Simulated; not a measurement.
**Orderings of Sc2GaAs3 on the rock salt lattice**

Method: DFT PBE, scalar-relativistic, plane waves, PAW. All cells share a 420 eV cutoff and Γ-centred k meshes spaced about 0.3 Å⁻¹ or finer (0.25 for metals, 2π included). No spin polarisation.

These are static total energies at zero pressure. Each row is a relaxed arrangement of Sc and Ga on shared sites of the rock salt type. The column n gives the unlike atoms among the 12 nearest shared sites, averaged over those sites; energies count from the lowest row.

| row | space group | source | atoms | n (of 12) | V (Å³/atom) | gap on mesh (eV) | ΔE (meV/atom) |
| --- | --- | --- | --- | --- | --- | --- | --- |
| 1 | P-3m1 (No. 164) | invented | 6 | 4.00 | 20.45 | 0 | 43 |
| 2 | I4/mmm (No. 139) | invented | 6 | 5.33 | 20.76 | 0 | 0 |
| 3 | C2/m (No. 12) | invented | 12 | 6.00 | 20.67 | 0 | ? |
| 4 | Immm (No. 71) | invented | 6 | 6.67 | 20.74 | 0 | 62 |

The cell of row 3:

```
Sc Ga As
1.0
     3.34011   -5.77726    0.00000
     3.34011    5.77726    0.00000
    -2.22418    0.00000    6.42772
Sc Ga As
4 2 6
Direct
  0.00000 0.00000 0.50000
  0.33623 0.66377 0.50000
  0.66377 0.33623 0.50000
  0.50000 0.50000 0.00000
  0.83180 0.16820 0.00000
  0.16820 0.83180 0.00000
  0.41696 0.07784 0.75265
  0.92216 0.58304 0.24735
  0.58304 0.92216 0.24735
  0.07784 0.41696 0.75265
  0.75825 0.75825 0.75660
  0.24175 0.24175 0.24340
```

Question: Take rows 1 and 4 to fix a model with nearest pairs alone, and estimate the missing value.

Answer: The slope is (62 − 43)/(6.67 − 4.00) = 7.12 meV/atom for each unlike neighbour. At n = 6.00 that gives 43 + (7.12) × (6.00 − 4.00) = 57 meV/atom. The computed value is 79 meV/atom, so the model is off by -22. Nearest pairs aren't enough here: farther pairs and the strain of relaxing around atoms of unlike size count too.

For metals, differences of a few meV/atom aren't resolved. Only small cells were tried; in real samples the shared sites are often disordered. Some candidate types were left out of the draw beforehand, so a known form may be missing.

Timing: 12 of the runs behind this (PBE cell relaxation; inputs of 6 to 12 atoms) took 17 s to 8.7 min of wall time each (median 1.9 min), on one thread of Intel Xeon Platinum 8375C (Ice Lake). Launch command: `dft run input.yaml --threads 1 --pin off --max-ram 2560MiB --backend cpu --events-out ev --progress --plain --runs-dir out`. The hosts were shared with other jobs. The program was a development build.
